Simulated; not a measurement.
This BePtC3 structure is the end of a relaxation. The cell was found from a structure generator's guess, not taken from experiment.

These are results of DFT PBE, scalar-relativistic, plane waves, PAW, not measurements. Cutoff 420 eV, Γ-centred mesh, Gaussian smearing, no spin polarisation.

```
CELL_PARAMETERS angstrom
3.99281 0.00000 0.00000
0.00000 3.99281 0.00000
0.00000 0.00000 3.99281
ATOMIC_POSITIONS crystal
Be 0.50000 0.50000 0.50000
Pt 0.00000 0.00000 0.00000
C 0.50000 0.00000 0.00000
C 0.00000 0.50000 0.00000
C 0.00000 0.00000 0.50000
```

Formation energies are uncorrected and refer to the elements' standard structures at the same level.

Question: What space group does it have?

Answer: Pm-3m (No. 221), the cubic perovskite type. Conventional cell: a = 3.993 Å. Around Be lie 12 C at 2.82 Å (long contacts); Pt has 6 C at 2.00 Å; C is surrounded by 2 Pt at 2.00 Å, 4 Be at 2.82 Å and 8 C at 2.82 Å.

Question: How far does it lie from the elements in energy?

Answer: +2.74 eV/atom. The separate elements lie lower, so it is unstable against them.

Question: Is it a metal?

Answer: Yes, bands cross the Fermi level on the 10×10×10 mesh.

The last run used a 10×10×10 mesh for its 5-atom cell and Gaussian smearing of 0.10 eV. Spin–orbit coupling, which can matter for Pt, is left out. The reference form of C is held partly by dispersion forces, which this level lacks. A structure relaxed within its symmetry needn't be a true minimum. Another cell of BePtC3 relaxed alike, in Pm-3m, lies 0.37 eV/atom lower, so this cell isn't the stable form at this level.

Wall-clock times with 5 atoms in the input, where recorded: PBE single point, 1.6 s; PBE cell relaxation (3 runs), 4.4 to 16 s each. They ran on one thread of Arm Neoverse V1 or Intel Xeon Platinum 8259CL (Skylake/Cascade Lake). Launch command: `dft run input.yaml --threads 1 --pin off --max-ram 2048MiB --backend cpu --events-out ev --progress --plain --runs-dir out`. The times give a sense of scale, and aren't a controlled comparison. The hosts were shared with other jobs. The program was a development build.
